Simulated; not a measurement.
Computed with an electronic-structure code, DFT PBE, scalar-relativistic, plane waves, PAW. The final run on the 8-atom cell used 420 eV, a Γ-centred 8×8×12 mesh, 0.10 eV smearing and no spin polarisation.

Energies over the elements count from the elements' standard structures at the same level (O₂ as a molecule), with no fitted energy shifts. The references include crystalline Hg.

Q: Find a candidate orthorhombic metal with formula Cd3HgO4, with a formation energy near −0.79 eV/atom and a density near 8.82 g/cm³, in a cell of 8 atoms. Its symmetry should be Cmmm (No. 65).

A: Cd3HgO4, space group Cmmm (No. 65). Around Cd on a site of symmetry 2/m lie 2 O at 2.30 Å and 4 O at 2.49 Å; Cd on a site of symmetry mmm has 6 O at 2.32–2.43 Å; Hg is surrounded by 2 O at 2.15 Å and 4 O at 2.67 Å; O on a site of symmetry 2mm has 4 Cd at 2.30–2.32 Å and 2 Hg at 2.67 Å; 1 more site not described.

```yaml
crystal:
  lattice:
    - [3.56553, -4.57921, 0.00000]
    - [3.56553, 4.57921, 0.00000]
    - [0.00000, 0.00000, 3.46856]
  atoms:
    - { symbol: Cd, position: [0.00000, 0.50000, 0.00000] }
    - { symbol: Cd, position: [0.00000, 0.00000, 0.50000] }
    - { symbol: Cd, position: [0.50000, 0.00000, 0.00000] }
    - { symbol: Hg, position: [0.50000, 0.50000, 0.50000] }
    - { symbol: O, position: [0.78488, 0.78488, 0.00000] }
    - { symbol: O, position: [0.73512, 0.26488, 0.50000] }
    - { symbol: O, position: [0.26488, 0.73512, 0.50000] }
    - { symbol: O, position: [0.21512, 0.21512, 0.00000] }
```

| Quantity | Value |
| --- | --- |
| Volume per atom | 14.16 Å³ |
| Density | 8.82 g/cm³ |
| Energy over the elements | −0.79 eV/atom |
| Gap on the 8×8×12 mesh of the 8-atom cell | 0 eV (the bands meet within 0.015 eV) |

The structure comes from a generated guess, relaxed at this level; another structure or a mixture of phases may lie lower. The answer needn't be unique; the calculation gave this one.

Spin–orbit coupling, which can matter for Hg, is left out. Symmetry constrained the relaxation, so the result can be a saddle point.

Wall time of the runs with 8 atoms in the input, where recorded: PBE single point, 4.5 s; PBE cell relaxation (2 runs), 35 s to 6.8 min each. They ran on one thread of AMD EPYC 9R45 (Zen 5). Launch command: `dft run input.yaml --threads 1 --pin off --max-ram 2560MiB --backend cpu --events-out ev --progress --plain --runs-dir out`. This isn't a like-for-like benchmark. The hosts were shared, and the program was a development build.
